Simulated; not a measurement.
Ti₄AlN₃ at a changed volume — ²⁷Al nuclear quadrupole resonance

Cell: an entry of the Crystallography Open Database (COD), relaxed with PBE at fixed cell and then changed (volume scaled by 1.06, ions relaxed).

```cif
data_Ti4AlN3
_symmetry_space_group_name_H-M 'P6_3/mmc'
_symmetry_Int_Tables_number 194
_cell_length_a 3.0497
_cell_length_b 3.0497
_cell_length_c 23.8549
_cell_angle_alpha 90.000
_cell_angle_beta 90.000
_cell_angle_gamma 120.000
loop_
_atom_site_label
_atom_site_type_symbol
_atom_site_symmetry_multiplicity
_atom_site_Wyckoff_symbol
_atom_site_fract_x
_atom_site_fract_y
_atom_site_fract_z
Ti1 Ti 4 e 0.0000 0.0000 0.1525
Ti5 Ti 4 f 0.3333 0.6667 0.0533
Al Al 2 c 0.3333 0.6667 0.2500
N11 N 2 a 0.0000 0.0000 0.0000
N13 N 4 f 0.6667 0.3333 0.1047
```

One atom of each set is listed.

The numbers come from a DFT calculation (PBE, plane waves and PAW, scalar-relativistic, 420 eV cutoff, Γ-centred 14×14×2 k-points, Fermi–Dirac smearing 0.05 eV).

²⁷Al: I = 5/2, Q = 146.6 mb (year-2017 value). Static lattice, zero field.

Problem. Predict the zero-field ²⁷Al lines of each site.

Solution. For I = 5/2 and η = 0 the lines are 3|C_Q|/20 and twice that; η pulls their ratio below 2.

```csv
site,atoms,V_zz (10²¹ V/m²),C_Q (MHz),η,line frequencies (MHz)
Al,2,-3.89,-13.8,0.00,"2.07, 4.14"
```

An axis of threefold or higher order runs through Al, so V_zz lies along it and η is zero.

With no gap above 0.1 eV, as in a metal, the gradients converge slowly in k; expect changes of a tenth or more on a denser mesh. At this changed cell the PBE pressure is -9 GPa.

The run behind this (16 atoms in its input) took 52 s of wall time on 4 threads of Intel Xeon Platinum 8259CL (Skylake/Cascade Lake), with a peak memory of 1.2 GiB. Launch command: `dft run input.yaml --threads 4 --pin off --max-ram 8192MiB --backend cpu --events-out ev --progress --plain --runs-dir out`. The host was shared with other jobs. The program was a development build.
